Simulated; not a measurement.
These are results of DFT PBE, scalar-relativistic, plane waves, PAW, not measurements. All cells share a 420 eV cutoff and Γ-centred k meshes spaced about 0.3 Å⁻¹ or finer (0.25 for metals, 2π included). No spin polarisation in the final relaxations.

Temperature and zero-point effects are left out. All come from trial cells, and lower structures may exist.

Problem. These unrelaxed guesses for Hf4H3 are each relaxed within their symmetry. Order them by the energy at which they end, lowest first.
1.

```
Hf H
1.0
     3.23000    0.00000    0.00000
    -1.61500    2.79726    0.00000
     0.00000    0.00000   10.77000
Hf H
4 3
Direct
  0.00000 0.00000 0.00000
  0.33333 0.66667 0.25000
  0.66667 0.33333 0.50000
  0.33333 0.66667 0.75000
  0.33333 0.66667 0.06250
  0.00000 0.00000 0.18750
  0.66667 0.33333 0.31250
```

2.

```
Hf H
1.0
     1.68171    0.97094    8.41278
    -1.68171    0.97094    8.41278
     0.00000   -1.94188    8.41278
Hf H
4 3
Cartesian
  0.0000 0.0000 3.2305
  0.0000 0.0000 22.0078
  0.0000 0.0000 7.3948
  0.0000 0.0000 17.8435
  0.0000 0.0000 5.4767
  0.0000 0.0000 19.7616
  0.0000 0.0000 0.0000
```

3.

```
Hf H
1.0
     4.56833    0.00000    0.00000
     0.00000    4.56833    0.00000
     0.00000    0.00000    4.72829
Hf H
4 3
Direct
  0.25549 0.25549 0.25972
  0.74451 0.74451 0.25972
  0.74451 0.25549 0.74028
  0.25549 0.74451 0.74028
  0.00000 0.00000 0.00000
  0.00000 0.00000 0.50000
  0.50000 0.50000 0.00000
```

Solution. 3 (ends in P-42m, 0 meV/atom), 1 (ends in P3m1, 41 meV/atom), 2 (ends in R-3m, 107 meV/atom).

Spin–orbit coupling, which can matter for Hf, is left out. With hydrogen, zero-point motion can shift such differences by 10 meV/atom or more. A magnetic state wasn't ruled out in cells without spin, among them P-42m, P3m1, R-3m. With atoms moved at random, P-42m came back. Without a clear test, and held by symmetry: P3m1 and R-3m. Some structure types and database cells were kept out of the candidates from the start, so a known form may be missing.

Cost: 6 of the runs behind this (PBE cell relaxation; inputs of 7 atoms) took 15 s to 2.3 min of wall time each (median 59 s), on one thread of AMD EPYC 9R45 (Zen 5). Launch command: `dft run input.yaml --threads 1 --pin off --max-ram 2560MiB --backend cpu --events-out ev --progress --plain --runs-dir out`. The hosts were shared with other jobs. The program was a development build.
